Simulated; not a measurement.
Level of theory: DFT PBE, scalar-relativistic, plane waves, PAW. All cells share a 420 eV cutoff and Γ-centred k meshes spaced at most about 0.3 Å⁻¹ (2π included). No spin polarisation.

These are static total energies at zero pressure.

Two forms of Si2Ge3C5 were relaxed alike.

1.

```xyz
10
Lattice="3.1897 0.0000 0.0000 -1.5949 2.7624 0.0000 0.0000 0.0000 13.0744" Properties=species:S:1:pos:R:3 pbc="T T T"
Si    0.0000    0.0000   10.4211
Si    0.0000    1.8416    7.9003
Ge    0.0000    0.0000    5.2841
Ge    0.0000    1.8416   13.0120
Ge    1.5949    0.9208    2.6091
C     0.0000    0.0000   12.3184
C     1.5949    0.9208    4.6011
C     0.0000    1.8416    1.9278
C     0.0000    0.0000    7.2948
C     0.0000    1.8416    9.8090
```

2.

```xyz
10
Lattice="3.1898 0.0000 0.0000 -1.5949 2.7624 0.0000 0.0000 0.0000 13.0696" Properties=species:S:1:pos:R:3 pbc="T T T"
Si    0.0000    0.0000   10.4788
Si    1.5949    0.9208    2.6089
Ge    0.0000    0.0000    5.1870
Ge    0.0000    1.8416    0.0028
Ge    0.0000    1.8416    7.8639
C     0.0000    0.0000   12.3764
C     1.5949    0.9208    4.4967
C     0.0000    1.8416    2.0122
C     0.0000    0.0000    7.1767
C     0.0000    1.8416    9.8770
```

Question: Which arrangement of the elements on these sites is preferred, and by what margin?

Answer: Cell 2 is lower, by 4 meV/atom. The two share one framework of sites and differ in which element sits where. Cell 1 has space group P3m1 (No. 156), 11.5 Å³/atom and a gap of 1.81 eV on its mesh; cell 2 has space group P3m1 (No. 156), 11.5 Å³/atom and a gap of 1.82 eV. Counting C atoms around Ge and Si (those within 1.25 times the shortest such distance or 1.15 times the sum of covalent radii), cell 1 and cell 2 both have Si 4, Ge 4. Even the lower one lies +0.20 eV/atom against the reference forms of the elements (uncorrected), so neither is stable at this level. Both come from invented guesses.

Kohn–Sham gaps at this level usually fall short of measured ones.
